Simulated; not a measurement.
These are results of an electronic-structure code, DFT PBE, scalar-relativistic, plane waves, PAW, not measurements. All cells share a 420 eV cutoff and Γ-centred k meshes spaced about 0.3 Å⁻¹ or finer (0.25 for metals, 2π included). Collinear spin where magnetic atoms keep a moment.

Structures of V₃Se₄F, relaxed with PBE:

A. (ferromagnetic moments up to 1.9 μB)

```
V Se F
1.0
     5.43868    0.00000    0.00000
     0.00000    5.43868    0.00000
     0.00000    0.00000    5.43868
V Se F
3 4 1
Direct
  0.50000 0.00000 0.00000
  0.00000 0.00000 0.50000
  0.00000 0.50000 0.00000
  0.28808 0.28808 0.28808
  0.71192 0.71192 0.28808
  0.71192 0.28808 0.71192
  0.28808 0.71192 0.71192
  0.00000 0.00000 0.00000
```

B. (ferromagnetic moments up to 2.3 μB)

```
V Se F
1.0
     4.02181    0.00000    0.00000
    -2.01090    3.48299    0.00000
     0.00000    0.00000   10.66929
V Se F
3 4 1
Direct
  0.00000 0.00000 0.50000
  0.00000 0.00000 0.20741
  0.00000 0.00000 0.79259
  0.33333 0.66667 0.85776
  0.66667 0.33333 0.14224
  0.33333 0.66667 0.37629
  0.66667 0.33333 0.62371
  0.00000 0.00000 0.00000
```

With PBE the energies per atom relative to A are: B −165 meV.

Task: Does r2SCAN, as single points on these cells at 500 eV, keep the order?

Result: The order stays B < A.

```
cell  group  coarse PBE screen (meV/atom, to 10)  PBE, fine mesh (meV/atom)  r2SCAN at the PBE cell (meV/atom)  r2SCAN pressure (GPa)  gap PBE (eV)  gap r2SCAN (eV)
   A  P-43m                                    0                          0                                  0                    2.0          0.00             0.00
   B  P-3m1                                 -160                       -165                               -222                   -0.2          0.00             0.00
```

Energies count from A, gaps are read on the mesh, and pressure is positive in compression.

No Hubbard U is applied to the 3d shell of V. Cells relaxed within their symmetry can be saddle points.

Wall-clock times with 8 atoms in the input, where recorded: r2SCAN single point (2 runs), 7.6 to 9.3 min each; PBE cell relaxation (2 runs), 6.7 to 14 min each. They ran on one thread of Arm Neoverse V1. Launch command: `dft run input.yaml --threads 1 --pin off --max-ram 2560MiB --backend cpu --events-out ev --progress --plain --runs-dir out`. The times give a sense of scale, and aren't a controlled comparison. The hosts were shared with other jobs. The program was a development build.
